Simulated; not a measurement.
**Notes on Ni2B2Pb**

```
CELL_PARAMETERS angstrom
3.70908 0.00000 0.00000
1.84897 -5.37783 0.00000
0.00000 0.00000 19.50594
ATOMIC_POSITIONS crystal
B 0.29464 0.39981 0.49687
B 0.56936 0.90203 0.55027
Ni 0.10130 0.70243 0.56424
Ni 0.66787 0.60100 0.47180
Pb 0.01837 0.02899 0.43576
```

Method: r2SCAN, dipole correction along c, collinear spin; PAW, plane waves to 500 eV, 5×4×1 (shifted by 0.5, 0.5, 0 steps) mesh, fermi-dirac occupations (width 0.1 eV), atoms fixed.

The state carries no moments; the state need not be the lowest.

What happens at the Fermi level?

It is a metal, with about 4.2 states/eV a cell as the mean within 0.25 eV of the Fermi level, mostly Ni d (43 %), B p (26 %) and Pb p (13 %).

Which element gives electrons and which takes them?

Bader charges in e: Ni +0.02 to +0.13, B -0.33 to -0.28, Pb +0.46. In the mean Pb gives up most and B takes most, against the order of Pauling's electronegativities.

Where is the largest force?

The largest is on Ni4: 2.27 eV/Å, components (-0.09, 0.79, 2.12). It makes 65° with the line to a nearest neighbour, B1 at 2.12 Å.

Is it stable against the elements?

1.29 eV an atom against the elements' usual phases (free molecules for gases, crystals otherwise, with no correction for O₂ or N₂), so at this geometry it isn't bound against them. Relaxing would lower it.

Origin: a slab in vacuum, so it need not be a known compound. Caveats: the exchange-correlation potential is rough where the density is thin; the k mesh is coarse if the cell is a metal; atoms or cell far from equilibrium; stress is the mean over slab and vacuum.

The run behind this (5 atoms in its input) needed 7.8 min of wall time on one thread (processor not recorded). The program was a development build.
